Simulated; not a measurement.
TiAlSn: input and output

The input, for the program (plane waves, PAW):

```yaml
crystal:
  lattice:
    - [3.909923, 0.18022, -0.123526]
    - [0.18022, 3.819314, 0.084269]
    - [-0.2325, 0.158611, 7.895384]
  atoms:
    - { symbol: Sn, position: [0.239117, 0.270553, 0.249493] }
    - { symbol: Sn, position: [0.753271, 0.73155, 0.738716] }
    - { symbol: Al, position: [0.2654, 0.250254, 0.667195] }
    - { symbol: Al, position: [0.731403, 0.738752, 0.349119] }
    - { symbol: Ti, position: [0.744631, 0.260348, 0.993784] }
    - { symbol: Ti, position: [0.269518, 0.77821, 0.000785] }
kpoints:
  mp_grid: { grid: [5, 5, 3], shift: [0.5, 0.0, 0.0] }
magnetization:
  spin_polarized: false
scf:
  occupations: { method: fermi_dirac }
  lower_state_search: "off"
  max_iter: 200
hamiltonian:
  pseudopotentials: { kind: paw }
  xc: r2scan
basis:
  ecutwfc: 500
  fft_grid_basis: typed
output:
  forces: true
  stress: true
  eigenvalues: true
  bader: true
  populations: true
  elf: true
  write_potential: true
  volumetric_format: npy
  dos:
    e_range: [-12, 8]
    de: 0.05
    projected: { site_lists: { Al: [Al], Sn: [Sn], Ti: [Ti] } }
checkpoint:
  read: saved_state
```

The saved state is an earlier solution for the same cell, perhaps on another mesh. 

Parts of the output:

```
Pseudopotentials: kind: paw
Pseudopotential: Sn, paw, valence charge 14, recommended cutoff 500 eV (meta_gga), Sn.paw
Pseudopotential: Al, paw, valence charge 3, recommended cutoff 500 eV (meta_gga), Al.paw
Pseudopotential: Ti, paw, valence charge 12, recommended cutoff 500 eV (meta_gga), Ti.paw
Functional definition: r2SCAN
  exchange = r2scan_x(k0 = k0, k1 = k1, a1 = a1)
  correlation = r2scan_c
Crystal: 6 atoms, lattice volume = 117.478 Å³
Basis set: ecut = 500 eV, 2977 PW (Γ), exchange–correlation on 120×120×240 points (64 copies of the dense FFT grid, shifted against one another)
Bands: 35, of which v1, the nominal top of the filled ones, is band 29 counted from 1 (28 counted from 0)
Symmetry: 1 space group operations
Space group: P1 (ITA 1), of the structure as read, at distance tolerance 4.9e-5 Å
k-points: 38 of 75 (time reversal used)
Initial density: read from a saved state, or passed on in memory by an earlier SCF of this step, an earlier step, the calling program or the single point that the run made first
Functional: x = r2scan, c = r2scan; τ floored in thin density (d = 2e-4 eV/Å³)
SCF iter   1: F=-18165.7240 eV  Δρ=9.79e-4  dr2=3.71e-3  dr2_τ=7.41e-4
SCF iter   2: F=-18165.7267 eV  Δρ=5.29e-4  dr2=6.23e-4  dr2_τ=8.52e-5
SCF iter   3: F=-18165.7268 eV  Δρ=2.86e-4  dr2=3.96e-4  dr2_τ=1.61e-5
SCF iter   4: F=-18165.7269 eV  Δρ=3.37e-4  dr2=2.34e-4  dr2_τ=1.24e-5
SCF iter   5: F=-18165.7271 eV  Δρ=1.07e-4  dr2=8.08e-6  dr2_τ=4.11e-6
SCF iter   6: F=-18165.7271 eV  Δρ=2.74e-5  dr2=3.58e-6  dr2_τ=8.38e-8
SCF iter   7: F=-18165.7271 eV  Δρ=8.11e-6  dr2=1.16e-7  dr2_τ=1.38e-9
SCF iter   8: F=-18165.7271 eV  Δρ=3.00e-6  dr2=2.14e-8  dr2_τ=7.60e-10
Free energy (F): -18165.7271 eV
Harris-Foulkes:  -18165.7271 eV  (|F-HF|=1.02e-8)
Internal energy: -18165.6064 eV  (E = F + TS)
E sigma→0 (E₀):  -18165.6667 eV
Entropy (-TS):   -0.1207 eV (-20.121 meV/atom)
Fermi energy:    11.3411 eV
--- Per-component energies (eV) ---
  E_band       = -515.2022
  E_kinetic    = 974.2516
  E_local      = -5157.9486  (includes V_loc(G=0)·N_el)
  E_nonlocal   = -26.9954
  E_hartree    = 2653.4896
  E_xc         = -1009.7585
  E_vxc        = -539.9492  (∫ρ·V_xc dr)
  E_paw        = -11385.0795  (= ΣΔE_a)
  E_vpaw       = -1106.1635  (= ΣTr[D̂ρ^β])
  E_aug_tail   = 0.0002  (compensation charges beyond the density's cutoff)
  E_vtau       = 34.6300  (kinetic-family band-sum trace: ∫τ·v_τ [+ j·A + Jᵃ·Aᵃ] dr)
  E_ewald      = -4214.4092
  E_core_change = 0.8435  (= ΣΔE_core)
  E_smearing   = -0.1207  (= −TS)
--- Forces (eV/Å), atoms counted from 1 ---
  atom   1  Sn     0.4052    -0.3870     1.9174
  atom   2  Sn     0.1404     0.8165    -1.5773
  atom   3  Al    -0.3523     0.0915     0.4205
  atom   4  Al     0.1009     0.1199    -0.4735
  atom   5  Ti     0.1665    -0.5009     0.2675
  atom   6  Ti    -0.4607    -0.1399    -0.5546
--- Stress (GPa, compression-positive) ---
       10.0056      -6.2720       2.7309
       -6.2720      12.5143      -3.2514
        2.7309      -3.2514      -6.5276
  P = ⅓ Tr σ = 5.3308 GPa (53.308 kbar)
--- Löwdin populations: 6 sites ---
  site symbol       q [e]
     0     Sn     14.2724
     1     Sn     14.2523
     2     Al      3.0068
     3     Al      2.9689
     4     Ti     11.5885
     5     Ti     11.5841
  spilling = 0.0056 (of n_electrons = 58.0000)
--- Bader charges: 6 sites ---
  site symbol  charge [e]  shift [e]
     0     Sn     -1.6500     0.0092
     1     Sn     -1.7294     0.0088
     2     Al      0.9645     0.0063
     3     Al      0.9709     0.0066
     4     Ti      0.7274     0.0024
     5     Ti      0.7166     0.0027
```

Origin: a cell with some sites substituted, so it need not be a known compound. Caveats: the k mesh is coarse if the cell is a metal; atoms or cell far from equilibrium.

Timing: the run behind this (6 atoms in its input) took 58 s of wall time on 2 threads (processor not recorded). The program was a development build.
